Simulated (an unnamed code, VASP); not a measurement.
## Fe: VASP beside the unnamed code

Contents of POSCAR:

```
Fe
1.0
    0.0000000000      1.7062696208      1.7062696208
    1.7062696208      0.0000000000      1.7062696208
    1.7062696208      1.7062696208      0.0000000000
Fe
1
Direct
    0.0000000000      0.0000000000      0.0000000000
```

Contents of INCAR.step1:

```
PREC = Accurate
ENCUT = 520
ISMEAR = -1
SIGMA = 0.1
LREAL = F
LASPH = T
NELM = 60
NBANDS = 10
GGA = PE
ALGO = Normal
EDIFF = 1E-4
LWAVE = T
LCHARG = F
```

INCAR.step2

```
PREC = Accurate
ENCUT = 520
EDIFF = 1E-7
ISMEAR = -1
SIGMA = 0.1
LREAL = F
LASPH = T
NELM = 60
ALGO = Normal
ISIF = 2
LWAVE = F
LCHARG = F
METAGGA = R2SCAN
LMIXTAU = T
NBANDS = 10
ISTART = 1
```

KPOINTS

```
Automatic mesh
0
Gamma
  18 18 18
```

Input for the unnamed code:

```yaml
crystal:
  lattice:
    - [0.0, 1.7062696208, 1.7062696208]
    - [1.7062696208, 0.0, 1.7062696208]
    - [1.7062696208, 1.7062696208, 0.0]
  atoms:
    - { symbol: Fe, position: [0.0, 0.0, 0.0] }
hamiltonian:
  xc: r2scan
  pseudopotentials:
    kind: paw
    paw:
      Fe: "pseudopotentials/Fe.paw"
basis:
  ecutwfc: 500
  fft_grid_basis: typed
kpoints:
  mp_grid: { grid: [18, 18, 18], shift: [0, 0, 0] }
magnetization:
  spin_polarized: false
scf:
  occupations: { method: fermi_dirac, width: 0.1 }
  lower_state_search: "off"
output:
  stress: true
```

Alike in both runs: task single point; functional r2SCAN; k mesh 18 × 18 × 18; occupations fermi-dirac, width 0.1 eV; no spin polarisation.

```csv
,VASP,unnamed code
version,VASP 6.6.1,unnamed code
potentials or method,"VASP PAW PBE potentials, release 64 (Fe)","plane waves (500 eV) with PAW, scalar-relativistic"
plane-wave cutoff (eV),520,500
valence electrons in the cell,8,16
```

```tsv
	VASP	unnamed code	unnamed code less VASP
pressure (GPa)	0.6	0.1	-0.50
```

With one functional, cell and mesh, what is left measures potentials, basis and numerics. The two sets of potentials don't hold the same shells in valence.

Caveats: the PAW data sets were made with another functional, which shifts forces and pressure a little (VASP); the run has no spin polarisation. Spin polarisation is off, so any magnetic state and its effect on volume and gap are missing.

Cost of the runs:

|  | VASP | unnamed code |
| --- | --- | --- |
| wall time | not given | 8.8 s |
| run on | 1 core | 1 thread |
| processor | Intel Xeon Platinum 8488C (Sapphire Rapids) | Intel Xeon Platinum 8259CL (Skylake/Cascade Lake) |
| launch command | `mpirun -np 1 vasp_std > vasp.out` | `dft run input.yaml --threads 1 --pin off --max-ram 3584MiB --backend cpu --events-out ev --progress --plain --runs-dir out` |

Each run was timed once on a host shared with other jobs, which can slow it. A time includes anything else that the run computed. The unnamed code was a development build. These times show the scale of the cost.
